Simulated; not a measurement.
The calculation used DFT PBE, scalar-relativistic, plane waves, PAW. Settings: cutoff 420 eV, Γ-centred meshes spaced at most about 0.3 Å⁻¹, and about 0.25 Å⁻¹ or finer for metals (2π included), Gaussian smearing. No spin polarisation.

Temperature and zero-point effects are left out.

**Question.** Which of these relaxed structures of Li3Sc is the lowest in energy?
A.

```
CELL_PARAMETERS angstrom
4.40537 0.00000 0.00000
0.00000 4.40537 0.00000
0.00000 0.00000 4.40537
ATOMIC_POSITIONS crystal
Li 0.00000 0.50000 0.50000
Li 0.50000 0.00000 0.50000
Li 0.50000 0.50000 0.00000
Sc 0.00000 0.00000 0.00000
```

B.

```
CELL_PARAMETERS angstrom
-2.12004 2.12004 4.56105
2.12004 -2.12004 4.56105
2.12004 2.12004 -4.56105
ATOMIC_POSITIONS crystal
Li 0.50000 0.50000 0.00000
Li 0.25000 0.75000 0.50000
Li 0.75000 0.25000 0.50000
Sc 0.00000 0.00000 0.00000
```

C.

```
CELL_PARAMETERS angstrom
5.17159 0.00000 0.00000
-2.58580 4.47873 0.00000
0.00000 0.00000 6.21632
ATOMIC_POSITIONS crystal
Li 0.00000 0.00000 0.50000
Li 0.33333 0.66667 0.00000
Li 0.66667 0.33333 0.00000
Sc 0.00000 0.00000 0.00000
```

**Answer.** B. The next of these, A, lies 42 meV/atom higher. Forms: B TiAl3 (D0_22) type, I4/mmm; A Cu3Au (L1_2) type, Pm-3m; C Li3N type, P6/mmm. Counting all near atoms (those within 1.25 times the shortest distance at each site; a slash parts the counts of unlike sites): B has Li 12, Sc 12; A has Li 12, Sc 12; C has Li 2/6, Sc 8. All come from invented guesses. Even the lowest of the cells shown lies +0.21 eV/atom against the elements.

Cells relaxed within their symmetry can be saddle points. Some candidate types were left out of the draw beforehand, so a known form may be missing.
